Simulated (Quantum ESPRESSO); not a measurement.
**TiAs: zone-centre phonons under several settings**

```
CELL_PARAMETERS angstrom
3.19461 0.00000 0.00000
0.00000 3.19461 0.00000
0.00000 0.00000 3.19461
ATOMIC_POSITIONS crystal
Ti 0.50000 0.50000 0.50000
As 0.00000 0.00000 0.00000
```

The cell was built by a generator and needn't be a form met in nature.

All runs used Quantum ESPRESSO 7.5; k mesh 8 × 8 × 8; relaxed cell; no spin polarisation; cutoff 612 eV; occupations cold, width 0.2 eV.

```csv
level,potentials,volume (Å³/atom),lowest optical mode without the field (cm⁻¹)
LDA,GBRV 1.5 LDA,15.25,196
PBE,GBRV 1.5 PBE,16.33,172
PBEsol,GBRV 1.5 PBEsol,?,?
RPBE,GBRV 1.5 PBE,16.72,162
WC,GBRV 1.5 PBE,15.77,186
PW91,GBRV 1.5 PBE,16.34,166
vdW-DF-cx,GBRV 1.5 PBE,15.84,190
```

**Question.** What stands in the row left open?

**Answer.** Volume 15.67 Å³/atom; lowest optical mode without the field 189 cm⁻¹.

Caveats: the mesh is thin for the phonons of a metal; the potentials were made for another functional, which shifts forces and pressure (some runs); before the sum rule the acoustic modes lie tens of cm⁻¹ from zero, a sign that the density grid also shifts the optical modes (some runs).

For the row left open. Caveat: the mesh is thin for the phonons of a metal.

Wall times: PW91 phonon run, 2.6 min; WC phonon run, 2.6 min; LDA phonon run, 2.6 min; PBE phonon run, 2.6 min; PBEsol phonon run, 2.8 min; RPBE phonon run, 3.7 min; vdW-DF-cx phonon run, 6.8 min. They ran on one thread of Arm Neoverse V2. Each time covers all that its run computed. The hosts were shared with other jobs.
